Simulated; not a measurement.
From the elastic tensor of OsO₂ to moduli and sound speeds

All numbers below come from DFT PBE, scalar-relativistic, plane waves, PAW. Cutoff 420 eV, 12×12×16 k-points (Γ-centred), Fermi-Dirac smearing of 0.15 eV. No spin polarisation.

Space group P4/mmm (No. 123), tetragonal, a = 3.721 Å, c = 2.870 Å. Around Os lie 4 O at 1.86 Å; O is surrounded by 2 Os at 1.86 Å.

The structure comes from a generated guess, relaxed at this level; another structure or a mixture of phases may lie lower. In a metal, frequencies and elastic constants depend on the k mesh and the smearing, soft modes and shear constants most. Spin–orbit coupling is left out, which matters for heavy elements.

Relaxed-ion constants (GPa, on the Cartesian axes of the calculation):
```
872.2  97.3  22.9   0.0   0.0   0.0
 97.3 872.2  22.9   0.0   0.0   0.0
 22.9  22.9 151.0   0.0   0.0   0.0
  0.0   0.0   0.0  28.0   0.0   0.0
  0.0   0.0   0.0   0.0  28.0   0.0
  0.0   0.0   0.0   0.0   0.0  95.0
```

Density 9.286 g/cm³; 3 atoms in 39.74 Å³.

With S = C⁻¹: B_V = (C11+C22+C33+2(C12+C13+C23))/9, G_V = (C11+C22+C33−C12−C13−C23+3(C44+C55+C66))/15, 1/B_R = S11+S22+S33+2(S12+S13+S23), 15/G_R = 4(S11+S22+S33−S12−S13−S23)+3(S44+S55+S66); Hill is their mean. Then v_l = √((B+4G/3)/ρ), v_t = √(G/ρ), v_m = [(2/v_t³+1/v_l³)/3]^(−1/3) and Θ = (ħ/k_B)·v_m·(6π²n/V)^(1/3) for n atoms in the volume V; E = 9BG/(3B+G), ν = (3B−2G)/(2(3B+G)) and A^U = 5G_V/G_R + B_V/B_R − 6.

| Property | Result |
| --- | --- |
| Bulk modulus, Voigt / Reuss / Hill | 242.4 / 123.2 / 182.8 GPa |
| Shear modulus, Voigt / Reuss / Hill | 147.0 / 52.9 / 100.0 GPa |
| Young's modulus | 254 GPa |
| Poisson ratio | 0.269 |
| Pugh ratio B/G | 1.83 (over 1.75, the rule of thumb for ductile) |
| Universal anisotropy index | 9.86 |
| Longitudinal and transverse sound speeds | 5835 and 3281 m/s |
| Debye temperature from the mean sound speed | 459 K |

Run time: the PBE elastic-constant run behind this (3 atoms in its input) took 2.7 min of wall time on one thread of Arm Neoverse V1, with a peak memory of 0.69 GiB. Launch command: `dft run input.yaml --threads 1 --pin off --max-ram 2048MiB --backend cpu --events-out ev --progress --plain --runs-dir out`. The host was shared with other jobs. The program was a development build.
